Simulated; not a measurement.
Here is an unrelaxed guess for AlCl.

```xyz
4
Lattice="3.3963 -4.5502 0.0000 3.3963 4.5502 0.0000 -1.5708 0.0000 3.0753" Properties=species:S:1:pos:R:3 pbc="T T T"
Al   -0.0146    0.0000    0.1371
Al    1.8684    0.0000    2.8873
Cl    1.7265    2.0977    1.0505
Cl    1.7265   -2.0977    1.0505
```

Theory: DFT PBE, scalar-relativistic, plane waves, PAW. Settings: cutoff 420 eV, Γ-centred mesh 4×4×6 on the computed 4-atom cell, Gaussian smearing of 0.10 eV; no spin polarisation.

Formation energies are uncorrected and refer to the elements' standard structures at the same level (Cl₂ as a molecule).

Q: Estimate its pressure, forces and energy as it stands.

A: The pressure is -2.5 GPa (the mean over three directions, positive in compression), the largest force is 0.29 eV/Å, and the energy is −0.29 eV/atom against the elements. The shortest distance is 2.79 Å.

Q: Is it a good guess?

A: A rough one: relaxing gains about 0.30 eV/atom (the start's value is from the coarse mesh, so the gain is rough) in 25 ionic steps and ends at −0.58 eV/atom on the finer mesh. The symmetry goes from Cm (No. 8) to Imm2 (No. 44). The volume per atom shrinks by 0.9 %, from 23.8 to 23.5 Å³. The shortest distance goes from 2.79 Å (Al–Cl) to 2.26 Å (Al–Cl). Conventional cell: a = 3.110 Å, b = 8.516 Å, c = 7.112 Å. Around Al on its first site lie 2 Cl at 2.56 Å, 2 Al at 2.73 Å and 2 Al at 3.11 Å; around Al on its second site lie 2 Cl at 2.26 Å and 2 Al at 2.73 Å; around Cl lie 1 Al at 2.26 Å and 1 Al at 2.56 Å.

The last run used a 12×12×12 mesh for its 4-atom cell and Gaussian smearing of 0.01 eV. The relaxation can't lower the symmetry of the start, and the grade says only how near the guess is to its own end. A structure relaxed within its symmetry needn't be a true minimum.

Wall times with 4 atoms in the input, where recorded: PBE single point, 8 s; PBE cell relaxation (2 runs), 8.1 to 52 min each. They ran on one thread of Arm Neoverse N1. Launch command: `dft run input.yaml --threads 1 --pin off --max-ram 2560MiB --backend cpu --events-out ev --progress --plain --runs-dir out`. Each time covers all that its run computed. The hosts were shared, so the times are rough. The program was a development build.
